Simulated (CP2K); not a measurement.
**TePt in CP2K: the effect of functional**

TePt:

```
Pt Te
1.0
     3.55919    0.00000    0.00000
     0.00000    3.55919    0.00000
     0.00000    0.00000    3.55919
Pt Te
1 1
Cartesian
  0.0000 0.0000 0.0000
  1.7796 1.7796 1.7796
```

Measurements of this composition are mostly on another form, of space group No. 166.

Alike in all runs:

| Property | Result |
| --- | --- |
| Program | CP2K 2026.2 |
| Task | single point |
| Potentials or basis | POTENTIAL_UZH Pt GTH-PBE-q18, Te GTH-PBE-q6; TZVP-MOLOPT-PBE-GTH basis |
| Density cutoff | 9184 eV |
| k mesh | 8 × 8 × 8 |
| Occupations | fermi-dirac, width 0.05 eV |
| Spin | no spin polarisation |

```tsv
functional	pressure (GPa)
PBE	-8.6
LDA	?
PBEsol	-12.7
vdW-DF2	4.0
RPBE	-6.9
BEEF-vdW	-5.4
SCAN	-11.3
```

**Question.** What does the run with functional LDA give?

**Answer.** Pressure -14.0 GPa.

Caveats: the basis of atomic orbitals isn't converged, which shifts pressures, moduli and gaps; the potentials were made for another functional, which shifts forces and pressure (some runs).

Timing: 7 timed runs behind this (inputs of 2 atoms) took 19 to 39 s of wall time each (median 21 s), on one thread of Arm Neoverse V2. Among them: LDA single point, 19 s; PBE single point, 20 s; vdW-DF2 single point, 21 s; SCAN single point, 39 s. Each time covers all that its run computed. The hosts were shared with other jobs.
